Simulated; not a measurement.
# Structure search for Ti₃Si₂N₅

The calculation used an electronic-structure code, DFT PBE, scalar-relativistic, plane waves, PAW. Settings: cutoff 420 eV, Γ-centred meshes spaced at most about 0.3 Å⁻¹, and about 0.25 Å⁻¹ or finer for metals (2π included), Gaussian smearing. No spin polarisation.

Energies over the elements count from the elements' standard structures at the same level (N₂ as a molecule), with no fitted energy shifts.

Temperature and zero-point effects are left out. Larger cells and other orderings weren't all tried, so the list isn't exhaustive.

Invented guesses were relaxed alike, and ends that match in structure were merged. ΔE counts from the first row. Coordination counts N atoms around Si and Ti (those within 1.25 times the shortest such distance or 1.15 times the sum of covalent radii, 1.27 where that leaves under three; a plus sign parts nearer from farther groups; a slash parts the counts of unlike sites). The ends were matched against large subsets of the Crystallography Open Database and the Materials Project, so a missing match doesn't prove that a structure is unreported.

```csv
#,reached from,type and space group,atoms,Å³/atom,coordination,ΔE (meV/atom),gap on mesh (eV),in databases
1,Ti and Si ordered on rock salt sites,R-3m (No. 166),10,8.9,"Ti 3+3/6, Si 6",0,0.00,no match
2,Ti and Si ordered on rock salt sites,R-3m (No. 166),10,9.2,"Ti 3+3/6, Si 3+3",58,0.00,no match
3,Ti and Si ordered on rock salt sites,I4/mmm (No. 139),10,9.3,"Ti 6, Si 1+4",163,0.00,no match
```

The lowest: Space group R-3m (No. 166), trigonal, a = 2.846 Å, c = 38.165 Å. Ti on a site of symmetry -3m has 6 N at 2.27 Å and 6 Ti at 2.85 Å; around Ti on a site of symmetry 3m lie 3 N at 2.02 Å, 3 N at 2.28 Å and 9 Ti at 2.85–2.87 Å; Si has 6 N at 1.93–1.94 Å; N on a site of symmetry 3m is surrounded by 3 Si at 1.93 Å and 3 Ti at 2.27 Å; around N on a second site of symmetry 3m lie 3 Si at 1.94 Å and 3 Ti at 2.28 Å; 1 more site not described. Its energy over the elements is −1.05 eV/atom. It lies below the elements, which doesn't yet make it stable against other compounds or structures. An observed structure of this formula, if there is one, may be missing.

```cif
data_structure
_symmetry_space_group_name_H-M 'P 1'
_symmetry_Int_Tables_number 1
_cell_length_a 12.8274
_cell_length_b 12.8274
_cell_length_c 12.8274
_cell_angle_alpha 12.741
_cell_angle_beta 12.741
_cell_angle_gamma 12.741
_cell_volume 89.27
loop_
_atom_site_label
_atom_site_type_symbol
_atom_site_fract_x
_atom_site_fract_y
_atom_site_fract_z
_atom_site_occupancy
Ti1 Ti 0.00000 0.00000 0.00000 1
Ti2 Ti 0.19750 0.19750 0.19750 1
Ti3 Ti 0.80250 0.80250 0.80250 1
Si1 Si 0.40068 0.40068 0.40068 1
Si2 Si 0.59932 0.59932 0.59932 1
N1 N 0.70752 0.70752 0.70752 1
N2 N 0.29248 0.29248 0.29248 1
N3 N 0.90556 0.90556 0.90556 1
N4 N 0.50000 0.50000 0.50000 1
N5 N 0.09444 0.09444 0.09444 1
```

The second: Space group R-3m (No. 166), trigonal, a = 2.894 Å, c = 37.849 Å. Around Ti on a site of symmetry 3m lie 3 N at 2.06 Å, 3 N at 2.39 Å and 9 Ti at 2.89–2.97 Å; around Ti on a site of symmetry -3m lie 6 N at 2.09 Å and 12 Ti at 2.89–2.97 Å; Si has 3 N at 1.89 Å and 3 N at 2.08 Å; N on a site of symmetry 3m has 3 Si at 1.89 Å and 3 Ti at 2.39 Å; 2 more sites not described. Counting N atoms around Si and Ti, the first has Ti 3+3/6, Si 6 and the second has Ti 3+3/6, Si 3+3. Cells relaxed within their symmetry can be saddle points. Some types were kept out of the candidates beforehand, so the set may lack a known form.
